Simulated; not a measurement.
Computed with DFT PBE, scalar-relativistic, plane waves, PAW. All cells share a 420 eV cutoff and Γ-centred k meshes spaced about 0.3 Å⁻¹ or finer (0.25 for metals, 2π included). No spin polarisation.

All energies are static (0 K, no zero-point motion).

Two relaxed structures of Tl₄Te:

A.

```xyz
5
Lattice="4.0934 -5.2368 0.0000 4.0934 5.2368 0.0000 0.0000 0.0000 4.4019" Properties=species:S:1:pos:R:3 pbc="T T T"
Tl    4.0934   -3.1070    2.2009
Tl    1.7787    0.0000    0.0000
Tl    6.4080    0.0000    0.0000
Tl    4.0934    3.1070    2.2009
Te    4.0934    0.0000    2.2009
```

B.

```xyz
5
Lattice="3.2096 1.8531 5.7703 -3.2096 1.8531 5.7703 0.0000 -3.7062 5.7703" Properties=species:S:1:pos:R:3 pbc="T T T"
Tl    1.5986   -0.9229    6.3382
Tl   -1.5986   -0.9229    6.3382
Tl    0.0000    1.8458    6.3382
Tl    0.0000    0.0000   15.4332
Te    0.0000    0.0000    9.2602
```

Task: Which is lower in energy, and by how much?

Result: A is lower, by 57 meV/atom. A has space group Cmmm (No. 65), 37.7 Å³/atom and no gap on its mesh; B has space group R3m (No. 160), 41.2 Å³/atom and no gap. Counting Tl atoms around Te (those within 1.25 times the shortest such distance or 1.15 times the sum of covalent radii; the shortest distance is added where it is long for a bond), A has Te 6 and B has Te 9 from 3.4 Å. The denser one is the lower, and pressure would at first widen the difference. In A, Tl on a site of symmetry m2m has 1 Te at 3.11 Å and 4 Tl at 3.54 Å; around Tl on a site of symmetry 2mm lie 2 Te at 3.19 Å and 5 Tl at 3.54–3.56 Å; around Te lie 6 Tl at 3.11–3.19 Å. In B, Tl on a site of symmetry m is surrounded by 4 Tl at 3.20–3.22 Å, 2 Te at 3.40–3.46 Å, 1 Tl at 3.81 Å and 2 Tl at 4.04 Å; Tl on a site of symmetry 3m has 3 Te at 3.73 Å and 9 Tl at 3.81–4.04 Å; around Te lie 6 Tl at 3.40–3.46 Å and 3 Tl at 3.73 Å. Both come from trial cells of a structure search, whose lowest cell (R-3m, 34.3 Å³/atom) lies 79 meV/atom below the lower of the two.

These runs have no spin–orbit coupling, which can matter for Te and Tl. Cells relaxed within their symmetry can be saddle points. Some candidate types were left out of the draw beforehand, so a known form may be missing.

Cost: 3 of the runs behind this (PBE cell relaxation; inputs of 5 atoms) took 2.2 to 3.8 min of wall time each, on one thread of Arm Neoverse V1. Launch command: `dft run input.yaml --threads 1 --pin off --max-ram 2560MiB --backend cpu --events-out ev --progress --plain --runs-dir out`. The hosts were shared, and the program was a development build.
